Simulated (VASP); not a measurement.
Runs of VASP 6.6.1 on NaCr. The structure is cubic, space group Pm-3m (No. 221). Conventional cell: a = 3.264 Å, b = 3.264 Å, c = 3.264 Å, α = 90.00°, β = 90.00°, γ = 90.00°. Na (site symmetry m-3m) is surrounded by 8 Cr at 2.83 Å. Cr (site symmetry m-3m) is surrounded by 8 Na at 2.83 Å. The cell was built by a generator and needn't be a form met in nature.

```csv
task,level,cell,k mesh,cutoff (eV),smearing,gap on the mesh (eV),pressure (GPa),moment (μB),relaxed volume (Å³/atom)
relaxation of the atoms,PBEsol,atoms relaxed,8 × 8 × 8,520,methfessel-paxton 0.2 eV,none,13.2,4.54,-
phonons,r2SCAN,relaxed,6 × 6 × 6,600,methfessel-paxton 0.1 eV,-,-,5.10,-
relaxation of cell and atoms,r2SCAN,relaxed,8 × 8 × 8,600,methfessel-paxton 0.1 eV,none,0.0,(b),25.37
relaxation of cell and atoms,PBE,relaxed,8 × 8 × 8,600,methfessel-paxton 0.2 eV,none,0.0,4.94,(a)
single point,PBE,as given,8 × 8 × 8,520,fermi-dirac 0.05 eV,none,(c),4.52,-
relaxation of cell and atoms,r2SCAN+D3(BJ),relaxed,8 × 8 × 8,600,methfessel-paxton 0.1 eV,none,0.1,5.09,24.07
```

Alike in all rows: potentials or basis VASP PAW PBE potentials, release 64 (Na_pv, Cr_pv); spin collinear, ferromagnetic start.

**Question.** Estimate the missing entries.

**Answer.** (a) 25.03; (b) 5.11; (c) 15.5.

Caveats: the PAW data sets were made with another functional, which shifts forces and pressure a little (some runs); the volume moved by over 15 % at a fixed basis, so the end points are rough (some runs); so large a pressure means that the cell lies far from this level's equilibrium, or that cutoff or potentials fall short (some runs); pairwise dispersion overbinds metals, which lowers pressure and volume (some runs).

A k mesh can miss the band edges.

A gap of «none» marks a metal or a gap under the smearing width.

Not every run made on this cell is shown here.

Wall-clock times: PBEsol relaxation (2 atoms), 30 s; PBE single point (2 atoms), 45 s; PBE cell relaxation (2 atoms), 5.8 min; r2SCAN+D3(BJ) cell relaxation (2 atoms), 9.8 min; r2SCAN cell relaxation (2 atoms), 16 min; r2SCAN phonon run, 35 min. They ran on one MPI rank of Intel Xeon Platinum 8175M (Skylake/Cascade Lake) or Intel Xeon Platinum 8259CL (Skylake/Cascade Lake). Launch command: `mpirun -np 1 vasp_std > vasp.out`. Each time covers all that its run computed. The hosts were shared, so the times are rough.
